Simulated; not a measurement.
Runs of the program on CaF2. It takes space group P6/mmm (No. 191, hexagonal). The conventional cell has a = 3.873 Å, b = 3.873 Å, c = 2.947 Å, α = 90.00°, β = 90.00°, γ = 120.00°. Ca (site symmetry 6/mmm) is surrounded by 12 F at 2.68 Å and 2 Ca at 2.95 Å. Around F (site symmetry -6m2) lie 3 F at 2.24 Å. The cell was built by a generator and needn't be a form met in nature.

```csv
screening (1/Å),share of exact exchange,gap on the mesh (eV),pressure (GPa)
0.2,0.25,(a),-2.3
0.2,0.2,5.00,-1.9
0.1,0.25,5.81,-2.4
0.6,0.25,(b),-2.1
0.2,0.05,3.72,-0.5
0.2,0.5,7.73,-4.6
0.2,0.15,4.57,-1.4
0.2,0.1,4.14,-1.0
0.2,0.3,5.89,-2.8
0.3,0.25,5.13,-2.3
0.4,0.25,4.86,-2.2
```

Alike in all rows: task single point; level HSE06 form with a typed share of exact exchange; potentials or basis built-in PAW; no spin polarisation; cell as given; k mesh 4 × 4 × 5; cutoff (eV) 420; smearing fermi-dirac 0.05 eV; the mesh is coarse, so values aren't converged.

Fill in the values left out.

(a) 5.45; (b) 4.44.

Caveats: all runs use coarse meshes; odd divisions of the mesh miss points on the zone boundary, where band edges often lie, so the gap on the mesh can be too wide; the PAW data sets come from PBE, with cores solved anew for the run's functional, which leaves a small shift of forces and pressure; the thresholds are loose for stress.

A k mesh can miss the band edges.

Timing: 11 timed runs behind this (inputs of 3 atoms) took 7.5 to 29 s of wall time each (median 21 s), on 2 threads of AMD EPYC 7R13 (Zen 3) or Intel Xeon Platinum 8223CL (Skylake/Cascade Lake), plus one NVIDIA H100 GPU for 8 of the runs. The hosts were shared with other jobs. The program was a development build.
